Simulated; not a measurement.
# Ge, hcp: geometry optimisation

Theory: DFT, PBE, plane waves (420 eV) with PAW, scalar-relativistic.

k-point mesh 12×12×7, Fermi-Dirac smearing 0.1 eV, no spin polarisation. Cell and atoms relax.

Starting structure:

```
Ge
1.0
     3.00765    0.00000    0.00000
    -1.50383    2.60470    0.00000
     0.00000    0.00000    4.91150
Ge
2
Direct
  0.33333 0.66667 0.25000
  0.66667 0.33333 0.75000
```

Q: What cell does the relaxation end in?

A: P6_3/mmc with a = 3.066 Å, c = 4.753 Å (c/a = 1.550); 19.35 Å³ per atom against 19.24 at the start (0.6 %).

Q: How much energy does the relaxation gain?

A: 8.0 meV per atom.

Run time: the PBE relaxation behind this (2 atoms in its input) took 27 s on one thread (processor not recorded). The program was a development build.
